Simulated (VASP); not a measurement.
# GaP in VASP: further runs

One slab, GaP, is run at these levels: PBE+D3(BJ); tasks: single point.

All numbers are computed with VASP 6.6.1; they aren't measurements. Logs are shortened: lines on timing, memory, paths and dates and some standing lists are left out, and cuts for length are marked.

## 1. The slab as given

The cell holds a slab with vacuum, 2 atoms: a = 3.886 Å, b = 3.886 Å, c = 28.000 Å, α = 90.00°, β = 90.00°, γ = 120.00°.

The cell was built by a generator and needn't be a form met in nature.

## 2. Single point, PBE+D3(BJ) (the lower layer alone in the bilayer's cell)

File INCAR:

```
PREC     = Accurate       # precision mode
ENCUT    = 520            # plane-wave cutoff, eV
EDIFF    = 1E-7           # SCF threshold, eV
ISMEAR   = 0              # smearing method
SIGMA    = 0.05           # smearing width, eV
LREAL    = False          # projectors in reciprocal space
LASPH    = True           # aspherical terms in the spheres
NELM     = 60             # most SCF steps
ALGO     = Normal         # electronic algorithm
ISIF     = 2              # what is computed and relaxed
LWAVE    = False          # write WAVECAR
LCHARG   = False          # write CHGCAR
LDIPOL   = True         
IDIPOL   = 3            
DIPOL    = 0.5 0.5 0.257
GGA      = PE             # functional
IVDW     = 12             # dispersion correction
NBANDS   = 16             # bands
```

File KPOINTS:

```
Automatic mesh
0
Gamma
  9 9 1
```

File POSCAR:

```
GaP
1.0
    3.8810979809      0.0000000000      0.0000000000
   -1.9405489905      3.3611294461      0.0000000000
    0.0000000000      0.0000000000     18.2908084212
Ga P
1 1
Direct
    0.3333333333      0.6666666667      0.2676428563
    0.6666666667      0.3333333333      0.2460252109
```

Potentials or basis: VASP PAW PBE potentials, release 64 (Ga_d, P).

Run with:

```console
$ cat potpaw_PBE.64/Ga_d/POTCAR potpaw_PBE.64/P/POTCAR > POTCAR
$ mpirun -np 1 vasp_std > vasp.out
```

OUTCAR:

```text
PREC = Accurate
   ENCUT = 520
   EDIFF = 1E-7
   ISMEAR = 0
   LREAL = False
   LASPH = True
   NELM = 60
   ISIF = 2
   GGA = PE
   IVDW = 12
 IVDW          = 12

 ion  position               nearest neighbor table
   1  0.333  0.667  0.268-   2 2.28   2 2.28   2 2.28
   2  0.667  0.333  0.246-   1 2.28   1 2.28   1 2.28

  LATTYP: Found a hexagonal cell.
 ALAT       =     3.8810979809
 C/A-ratio  =     4.7127922333

  Lattice vectors:

 A1 = (   3.8810979809,   0.0000000000,   0.0000000000)
 A2 = (  -1.9405489905,   3.3611294461,   0.0000000000)
 A3 = (   0.0000000000,   0.0000000000,  18.2908084212)

Analysis of symmetry for initial positions (statically):
=====================================================================
 Subroutine PRICEL returns:
 Original cell was already a primitive cell.

 Routine SETGRP: Setting up the symmetry group for a
 hexagonal supercell.

 Subroutine GETGRP returns: Found  6 space group operations
 (whereof  6 operations were pure point group operations)
 out of a pool of 24 trial point group operations.

The static configuration has the point symmetry C_3v.

Analysis of symmetry for dynamics (positions and initial velocities):
=====================================================================
 Subroutine PRICEL returns:
 Original cell was already a primitive cell.

 Routine SETGRP: Setting up the symmetry group for a
 hexagonal supercell.

 Subroutine GETGRP returns: Found  6 space group operations
 (whereof  6 operations were pure point group operations)
 out of a pool of 24 trial point group operations.

The dynamic configuration has the point symmetry C_3v.

 Subroutine INISYM returns: Found  6 space group operations
 (whereof  6 operations are pure point group operations),
 and found     1 'primitive' translations

----------------------------------------------------------------------------------------

                                     Primitive cell

  volume of cell :     238.6013

  direct lattice vectors                    reciprocal lattice vectors
     3.881097981  0.000000000  0.000000000     0.257659045  0.148759519  0.000000000
    -1.940548990  3.361129446  0.000000000     0.000000000  0.297519038  0.000000000
     0.000000000  0.000000000 18.290808421     0.000000000  0.000000000  0.054672269

  length of vectors
     3.881097981  3.881097981 18.290808421     0.297519038  0.297519038  0.054672269

  position of ions in fractional coordinates (direct lattice)
     0.333333333  0.666666667  0.267642856
     0.666666667  0.333333333  0.246025211

  ion indices of the primitive-cell ions
[... 70 lines left out ...]
   POTIM  = 0.5000    time-step for ionic-motion
   TEBEG  =    0.0;   TEEND  =   0.0 temperature during run
   PSTRESS=    0.0 pullay stress
   NELECT =      18.0000    total number of electrons
   NUPDOWN=      -1.0000    fix difference up-down
   EMIN   =  10.00;   EMAX   =-10.00  energy-range for DOS
   EFERMI =   0.00;   METHOD = LEGACY
   ISMEAR =     0;   SIGMA  =   0.05  broadening in eV -4-tet -1-fermi 0-gaus
   EFERMI_NEDOS =   21; number of points for ismear=-14 and -15
   IALGO  =     38    algorithm
   IMIX   =      4    mixing-type and parameters
     AMIX     =   0.40;   BMIX     =  1.00
     AMIX_MAG =   1.60;   BMIX_MAG =  1.00
  volume/ion in A,a.u.               =     119.30       805.08
  Fermi-wavevector in a.u.,A,eV,Ry     =   0.691738  1.307195  6.510401  0.478501
  Thomas-Fermi vector in A             =   1.773473
   LORBIT       =      0    0 simple, 1 ext, 2 COOP (PROOUT), +10 PAW based schemes
   GGA     = PE    functional components
   LHFCALC =     F    Hartree Fock is set to
   AEXX    =    0.0000 exact exchange contribution
   IVDW    =    12    specifies the selected vdW correction
   LEPSILON=     F    determine dielectric tensor
   LRPA    =     F    only Hartree local field effects (RPA)
 non-spin polarized calculation
 Gauss-broadening in eV      SIGMA  =   0.05
  energy-cutoff  :      520.00
  volume of cell :      238.60
 maximum number of plane-waves:      6471
 NGX is ok and might be reduce to    30
   NGX = 15   NGY = 15   NGZ = 69

 number of electron      18.0000002 magnetization

 dipolmoment           0.000000      0.000000     -0.057608 electrons x Angstroem

 Free energy of the ion-electron system (eV)
  ---------------------------------------------------
  ext. energy  EPLUGINS =         0.00000000
  ---------------------------------------------------
  free energy    TOTEN  =        -8.26109835 eV

  energy without entropy =       -8.26109835  energy(sigma->0) =       -8.26109835

 E-fermi :  -3.4862     XC(G=0):  -2.3767

 val. band max:       -3.7151080356   @ k =   0.3333   0.3333   0.0000
 cond. band min:      -1.9464796412   @ k =   0.0000   0.0000   0.0000
 fundamental gap:      1.7686283944
 Fermi energy:        -3.4861928971

 k-point     1 :       0.0000    0.0000    0.0000
  band No.  band energies     occupation
      1     -18.2407      2.00000
      2     -18.1070      2.00000
      3     -18.1070      2.00000
      4     -18.0463      2.00000
      5     -18.0463      2.00000
      6     -14.7348      2.00000
[... 205 lines left out ...]
      3     -18.0902      2.00000
      4     -18.0571      2.00000
      5     -18.0253      2.00000
      6     -12.6632      2.00000
[... 8 lines left out ...]
     15       4.7573      0.00000
     16       4.8384      0.00000

------------------------ aborting loop because EDIFF is reached ----------------------------------------

 vacuum level on the upper side and lower side of the slab       (xc-potential included)        -0.399         0.376

 Edisp (eV)   -0.25874

 E8    (eV) :    -0.1170

  FORCE on cell =-STRESS in cart. coord.  units (eV):
  Direction    XX          YY          ZZ          XY          YZ          ZX
  --------------------------------------------------------------------------------------
  -------------------------------------------------------------------------------------
  Total      -0.02721    -0.02721    -0.00391     0.00000    -0.00000     0.00000
  in kB      -0.18269    -0.18269    -0.02626     0.00000    -0.00000     0.00000
  external pressure =       -0.13 kB  Pullay stress =        0.00 kB

 VOLUME and BASIS-vectors are now :
 -----------------------------------------------------------------------------
  energy-cutoff  :      520.00
  volume of cell :      238.60
      direct lattice vectors                 reciprocal lattice vectors
     3.881097981  0.000000000  0.000000000     0.257659045  0.148759519  0.000000000
    -1.940548990  3.361129446  0.000000000     0.000000000  0.297519038  0.000000000
     0.000000000  0.000000000 18.290808421     0.000000000  0.000000000  0.054672269

 POSITION                                       TOTAL-FORCE (eV/Angst)
 -----------------------------------------------------------------------------------
     -0.00000      2.24075      4.89540         0.000000     -0.000000      0.004107
      1.94055      1.12038      4.50000        -0.000000      0.000000     -0.004107
 -----------------------------------------------------------------------------------
    total drift:                                0.000002     -0.000001     -0.000525

  FREE ENERGIE OF THE ION-ELECTRON SYSTEM (eV)
  ---------------------------------------------------
  free  energy   TOTEN  =        -8.5198430694 eV

  energy  without entropy=       -8.5198430694  energy(sigma->0) =       -8.51984307

 vacuum level on the upper side and lower side of the slab         1.214         2.012
```

OSZICAR:

```text
N       E                     dE             d eps       ncg     rms          rms(c)
DAV:   1     0.916037324952E+02    0.91604E+02   -0.74469E+03   384   0.890E+02
DAV:   2     0.173811596841E+00   -0.91430E+02   -0.87039E+02   488   0.191E+02
DAV:   3    -0.838117516531E+01   -0.85550E+01   -0.84958E+01   472   0.631E+01
[... 17 lines left out ...]
DAV:  21    -0.826109681585E+01   -0.17911E-05   -0.61574E-08   368   0.150E-03    0.817E-04
DAV:  22    -0.826109781561E+01   -0.99976E-06   -0.34260E-08   368   0.774E-04    0.258E-04
DAV:  23    -0.826109799201E+01   -0.17640E-06   -0.29823E-09   360   0.473E-04    0.255E-04
DAV:  24    -0.826109826964E+01   -0.27763E-06   -0.60694E-09   312   0.389E-04    0.133E-04
DAV:  25    -0.826109835103E+01   -0.81390E-07   -0.15599E-09   368   0.228E-04
   1 F= -.85198431E+01 E0= -.85198431E+01  d E =-.549232E-12
```

It took 77 s on 1 thread of Intel Xeon Platinum 8375C at 2.90GHz (Ice Lake), shared host; peak memory 0.35 GiB.

Results:

```
Free energy                : -8.5198 eV
Largest force              : 0.004 eV/Å
Band gap on the k mesh     : 1.77 eV, indirect (least direct gap 2.19 eV)
Dispersion energy per atom : -0.129 eV
```

Forces in eV/Å, atoms in the order of the input:
```
Ga   0.000  0.000  0.004
P    0.000  0.000 -0.004
```

## 3. Single point, PBE+D3(BJ)

File INCAR:

```
SYSTEM = GaP
PREC = Accurate
ENCUT = 520
EDIFF = 1E-6
ISMEAR = 0
SIGMA = 0.1
LREAL = .False.
LASPH = .True.
NELM = 60
ALGO = Normal
ISIF = 2
LWAVE = .False.
LCHARG = .False.
LDIPOL = .True.
IDIPOL = 3
DIPOL = 0.5 0.5 0.500
GGA = PE
IVDW = 12
NBANDS = 16
```

File KPOINTS:

```
regular mesh
0
Gamma
  6 6 1
  0 0 0
```

File POSCAR:

```
GaP
1.0
    3.8862588694      0.0000000000      0.0000000000
   -1.9431294347      3.3655989066      0.0000000000
    0.0000000000      0.0000000000     28.0000000000
Ga P
1 1
Direct
    0.3333333333      0.6666666667      0.5081785714
    0.6666666667      0.3333333333      0.4918214286
```

Potentials or basis: VASP PAW PBE potentials, release 64 (Ga_d, P).

Run with:

```console
$ cat potpaw_PBE.64/Ga_d/POTCAR potpaw_PBE.64/P/POTCAR > POTCAR
$ mpirun -np 1 vasp_std > vasp.out
```

Wall time 79 s (1 thread of Intel Xeon Platinum 8375C at 2.90GHz (Ice Lake), shared host); peak memory 0.42 GiB.

It converged, with:

```
Free energy                : -8.5068 eV
Largest force              : 0.107 eV/Å
Band gap on the k mesh     : 1.83 eV, indirect (least direct gap 2.13 eV)
Dispersion energy per atom : -0.129 eV
```

Forces in eV/Å, atoms in the order of the input:
```
Ga   0.000  0.000 -0.107
P    0.000  0.000  0.107
```

Levels at points of the mesh, in eV from the valence-band top:
```
           k point  band 6  band 7  band 8  band 9  band 10  band 11  band 12  band 13
(0.00, 0.00, 0.00)  -10.92   -2.32   -0.31   -0.31     1.83     3.68     4.97     4.97
(0.50, 0.00, 0.00)   -9.22   -6.05   -1.76   -0.44     2.03     2.77     6.70     7.44
```
